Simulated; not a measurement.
**Coordination and O-17 quadrupole coupling in Sr₃Ti₂O₇ at a changed volume**

Cell: an entry of the Crystallography Open Database (COD), relaxed with PBE at fixed cell and then changed (volume scaled by 1.02, ions relaxed).

Space group I4/mmm (No. 139); a = 3.9248, c = 20.5351 Å.

| site | Wyckoff | site symmetry | x | y | z |
| --- | --- | --- | --- | --- | --- |
| Sr1 | 2b | 4/mmm | 0.0000 | 0.0000 | 0.5000 |
| Sr2 | 4e | 4mm | 0.0000 | 0.0000 | 0.3156 |
| Ti | 4e | 4mm | 0.0000 | 0.0000 | 0.0977 |
| O6 | 2a | 4/mmm | 0.0000 | 0.0000 | 0.0000 |
| O7 | 4e | 4mm | 0.0000 | 0.0000 | 0.1936 |
| O9 | 8g | 2mm. | 0.0000 | 0.5000 | 0.0963 |

One atom of each set is listed; the run and its k-mesh use a cell of 12 atoms with edges of 10.64, 10.64, 10.64 Å.

All values are calculated (DFT, PBE, plane waves and PAW, scalar-relativistic, 420 eV cutoff, Γ-centred 11×11×11 k-points, Fermi–Dirac smearing 0.02 eV), not measured.

Q(O-17) = -25.58 mb.

Task: Order the O environments from the weakest to the strongest quadrupole coupling.
A. O6: 2 Ti at 2.01 Å, angle 180°; also 4 Sr at 2.78 Å
B. O7: 1 Ti at 1.97 Å; also 5 Sr at 2.51–2.78 Å
C. O9: 2 Ti at 1.96 Å, angle 178°; also 4 Sr at 2.67–2.79 Å

Result: B (0.269 MHz, η = 0.00), C (0.871 MHz, η = 0.52), A (1.00 MHz, η = 0.00).

An axis of threefold or higher order runs through O7 and O6, so V_zz lies along it and η is zero. At O9 V_zz points along the line of its two bonds (within 1°). Like point charges on the first shell alone (each adding as 1/d³) would give another order (O7 < O6 < O9): the covalent part of each bond and the atoms beyond the first shell count as well.

The run behind this (12 atoms in its input) took 97 s of wall time on 4 threads of Arm Neoverse V1, with a peak memory of 1.3 GiB. The command was `dft run input.yaml --threads 4 --pin off --max-ram 8192MiB --backend cpu --events-out ev --progress --plain --runs-dir out`. The host was shared, and the program was a development build.
